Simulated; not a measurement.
**Energy, volume and coordination in Be3H2**

Computed with DFT PBE, scalar-relativistic, plane waves, PAW. All cells share a 420 eV cutoff and Γ-centred k meshes spaced at most about 0.3 Å⁻¹ (about 0.25 or finer for metals, 2π included). No spin polarisation.

These are static total energies at zero pressure. Rows are sorted by volume; energies count from the lowest form computed. Coordination counts H atoms around Be (those within 1.25 times the shortest such distance or 1.15 times the sum of covalent radii; a plus sign parts nearer from farther groups; the shortest distance is added where it is long for a bond; a slash parts the counts of unlike sites).

```
row    form    source  atoms         coordination  V (Å³/atom)  gap on mesh (eV)  ΔE (meV/atom)
  1  P4/mbm  invented     10               Be 2/4          6.4                 0             70
  2   P-3m1  invented      5    Be 3/6 from 3.0 Å          6.8                 0             11
  3    P321  invented      5                 Be 2          8.6                 0            246
  4    R-3m  invented      5  Be 3+3 from 3.6 Å/6          9.0                 0              0
  5    Fmmm  invented      5    Be 2/4 from 2.1 Å         10.6                 0              ?
```

The cell of row 5:

Space group Fmmm (No. 69). a = 3.702 Å, b = 6.415 Å, c = 8.955 Å, α = 90.00°, β = 90.00°, γ = 90.00°
```tsv
atom	site	symmetry	x	y	z
Be	8h	m2m	0.5000	0.6624	0.0000
Be	4b	mmm	0.5000	0.0000	0.0000
H	8i	mm2	0.0000	0.0000	0.8823
```

Q: How far above the lowest form does the open row lie?

A: 59 meV/atom, which puts it above row 2 and below row 1. Counting H atoms around Be, row 5 has Be 2/4 from 2.1 Å and the lowest form (row 4) has Be 3+3 from 3.6 Å/6.

An observed structure of this formula, if there is one, may be missing.

For metals, differences of a few meV/atom aren't resolved. No dispersion correction is applied, so the spacing and binding between layers, chains or molecules are poorly described (R-3m, P-3m1, Fmmm, P321), and this can change margins and order among such cells. With hydrogen, zero-point motion can shift such differences by 10 meV/atom or more. Cells relaxed within their symmetry can be saddle points. Some types were kept out of the candidates beforehand, so the set may lack a known form.
